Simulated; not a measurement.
Put Li3ZrO in P4/nmm (No. 129): Li on 2b, 2c and 2c; Zr on 2c; O on 2c. The guess for Li3ZrO was proposed by analogy with related compounds.

The calculation used DFT PBE, scalar-relativistic, plane waves, PAW. Cutoff 420 eV, Γ-centred mesh, Gaussian smearing, no spin polarisation.

Energies over the elements count from the elements' standard structures at the same level (O₂ as a molecule), with no fitted energy shifts.

Problem. Give the relaxed lattice parameters and positions.

Solution.

Space group P4/nmm:1 (No. 129). a = 3.227 Å, b = 3.227 Å, c = 15.063 Å, α = 90.00°, β = 90.00°, γ = 90.00°
| atom | site | symmetry | x | y | z |
| --- | --- | --- | --- | --- | --- |
| Li | 2b | -4m2 | 0.5000 | 0.5000 | 0.5000 |
| Li | 2c | 4mm | 0.5000 | 0.0000 | 0.2149 |
| Li | 2c | 4mm | 0.5000 | 0.0000 | 0.6644 |
| Zr | 2c | 4mm | 0.5000 | 0.0000 | 0.9268 |
| O | 2c | 4mm | 0.5000 | 0.0000 | 0.0851 |

Li on a site of symmetry -4m2 is surrounded by 4 Li at 2.28 Å and 4 Li at 2.96 Å; Li on a site of symmetry 4mm has 1 O at 1.96 Å, 4 Li at 2.92 Å and 4 Zr at 3.13 Å; Zr is surrounded by 5 O at 2.29–2.38 Å, 4 Li at 3.13 Å and 8 Zr at 3.17–3.23 Å; O has 1 Li at 1.96 Å and 5 Zr at 2.29–2.38 Å; 1 more site not described. Another local minimum with the same sites may exist.

Problem. Where does its energy lie, and is it a metal?

Solution. The energy over the elements is −0.84 eV/atom and the gap on the 10×10×2 mesh of the 10-atom cell is 0 eV (a metal).

The last run used Gaussian smearing of 0.10 eV. Symmetry constrained the relaxation, so the result can be a saddle point. Another cell of the same search, in P-3m1, lies 196 meV/atom lower, so this cell isn't the stable form at this level.

Wall-clock times with 10 atoms in the input, where recorded: PBE single point, 69 s; PBE cell relaxation (3 runs), 1.9 to 8.7 min each. They ran on one thread of Intel Xeon at 2.5 GHz (Skylake/Cascade Lake). Launch command: `dft run input.yaml --threads 1 --pin off --max-ram 2560MiB --backend cpu --events-out ev --progress --plain --runs-dir out`. This isn't a like-for-like benchmark. The hosts were shared, so the times are rough. The program was a development build.
